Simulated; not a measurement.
**Two states of FeF₂**

```yaml
crystal:
  lattice:
    - [4.92559, 0.00000, 0.00000]
    - [0.00000, 4.92559, 0.00000]
    - [0.00000, 0.00000, 3.23785]
  atoms:
    - { symbol: Fe, position: [0.00000, 0.00000, 0.00000] }
    - { symbol: Fe, position: [0.50000, 0.50000, 0.50000] }
    - { symbol: F, position: [0.30400, 0.30400, 0.00000] }
    - { symbol: F, position: [0.69600, 0.69600, 0.00000] }
    - { symbol: F, position: [0.80400, 0.19600, 0.50000] }
    - { symbol: F, position: [0.19600, 0.80400, 0.50000] }
```

Single point with PBE, with U_eff = 6.38 eV on Fe d (all-electron-ortho-atomic projectors). Cutoff 420 eV, PAW datasets, 5×5×7 Γ-centred k mesh, gaussian filling (width 0.0208 eV).

State A: Fe1 up, Fe2 up (collinear spin). State B: Fe1 up, Fe2 down (collinear spin).

Q: Which state is lower, and how do they differ?

A: State B is lower by 3.3 meV an atom at zero smearing.

| state | free energy (meV/atom) | largest moment in a small sphere (μB) | net moment (μB/cell) | gap on mesh (eV) | pressure (GPa) | largest force (eV/Å) |
| --- | --- | --- | --- | --- | --- | --- |
| A | 3.3 | 3.53 | 8.00 | 3.90 | 0.7 | 0.31 |
| B | 0.0 | 3.52 | 0.00 | 4.20 | 0.5 | 0.32 |

Origin: a known structure type with other elements, at an estimated volume, so it need not be a known compound. Caveats: gaps of Fe, Co and Ni magnets come out low on these datasets; an odd or shifted mesh can miss the band edges, so this level's true gap may be smaller.

Timing: of two timed runs behind this (inputs of 6 atoms), the shorter needed 49 s of wall time and the longer 60 s, on one thread (processor not recorded). The program was a development build.
